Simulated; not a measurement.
BaO built on the rocksalt prototype, relaxed with r2SCAN in a plane-wave code. The symmetry is Fm-3m (No. 225, cubic); conventional cell a = 5.544 Å, 21.30 Å³ an atom. Around Ba lie 6 O at 2.77 Å; around O lie 6 Ba at 2.77 Å.

The axes x, y and z are those of this cell:
```yaml
crystal:
  lattice:
    - [0.00000, 2.77194, 2.77194]
    - [2.77194, 0.00000, 2.77194]
    - [2.77194, 2.77194, 0.00000]
  atoms:
    - { symbol: Ba, position: [0.00000, 0.00000, 0.00000] }
    - { symbol: O, position: [0.50000, 0.50000, 0.50000] }
```

Unstrained: PBE gives a direct gap of 2.050 eV at X. The r2SCAN gap is direct at X: 2.376 eV. The HSE06 gap is direct at X: 3.322 eV. Meshes: PBE 8×8×8, r2SCAN 8×8×8, HSE06 6×6×6. Strains are changes of length per length. After each strain the atoms were relaxed again with r2SCAN within the symmetry that the strain leaves, so tilts or polar shifts that break it weren't tested; points keep the names that they have in the unstrained zone. Calculated for a static, non-magnetic cell.

(1) Apply biaxial +4.16 % in x and y, z held. How far does the gap move, against the unstrained cell?

(2) One strain changed the r2SCAN stress by xx -3.54, yy -1.46, zz -1.46 GPa (compression positive) and the gap by +0.012 eV (PBE), +0.009 eV (r2SCAN), +0.015 eV (HSE06). Which kind of strain was it, and roughly how large?

(3) Estimate what isotropic -3.45 % on every length does to the gap.

Answers

(1) PBE: the gap goes from 2.050 to 2.056 eV (+0.006 eV). r2SCAN: the gap goes from 2.376 to 2.375 eV (-0.001 eV). HSE06: the gap goes from 3.322 to 3.335 eV (+0.013 eV). The r2SCAN energy rises by 35.1 meV an atom.

(2) Uniaxial +3.31 % along x, other directions held. The pattern of the stress gives the kind; the size needs the stiffness, so it is an estimate.

(3) PBE: the gap goes from 2.050 to 1.640 eV (-0.410 eV). r2SCAN: the gap goes from 2.376 to 1.963 eV (-0.413 eV). HSE06: the gap goes from 3.322 to 2.901 eV (-0.421 eV). The r2SCAN energy rises by 61.3 meV an atom.

The runs are scalar-relativistic, without spin-orbit coupling.

The meshes of the hybrids are coarse, so their gaps aren't converged to the digits shown.

Wall time of the runs with 2 atoms in the input: PBE single point (4 runs), 0.6 to 1.1 s each; r2SCAN single point (4 runs), 1.2 to 2 s each; HSE06 single point (4 runs), 22 to 55 s each. They ran on 2 to 4 threads (processor not recorded). Launch command of the longest: `dft run input.yaml --threads 2 --pin off --max-ram 2211MiB --backend cpu --events-out ev --progress --plain --runs-dir out`. Each time covers all that its run computed. The program was a development build.
